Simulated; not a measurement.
# FeCo₃ (P-6m2) at 2 levels of theory

One geometry, relaxed with PBE; plane waves with PAW potentials, scalar-relativistic. Collinear spin, ending at 7.2 μB a primitive cell. Gaps are the least over mesh and band path; pressure is positive in compression.

```
CELL_PARAMETERS angstrom
2.49636 0.00000 0.00000
-1.24818 2.16191 0.00000
0.00000 0.00000 8.21765
ATOMIC_POSITIONS crystal
Fe 0.33333 0.66667 0.00000
Co 0.33333 0.66667 0.50000
Co 0.66667 0.33333 0.74438
Co 0.66667 0.33333 0.25562
```

```csv
level,cutoff (eV),k mesh,gap (eV),pressure (GPa),largest moment (μB)
PBE,420,24×24×6,0,0.0,2.43
```

Task: What comes out on the same cell with PBEsol?

Result:
| level | cutoff (eV) | k mesh | gap (eV) | pressure (GPa) | largest moment (μB) |
| --- | --- | --- | --- | --- | --- |
| PBEsol | 420 | 24×24×6 | 0 | -9.9 | 2.39 |

It was reached by relaxing an invented guess, and it needn't be the stable form of this composition.

Time and hardware: 3 of the runs behind this (inputs of 4 atoms) took 77 s to 4.7 min of wall time each, on 4 threads of Intel Xeon at 2.7 GHz. The hosts were shared with other jobs. The program was a development build.
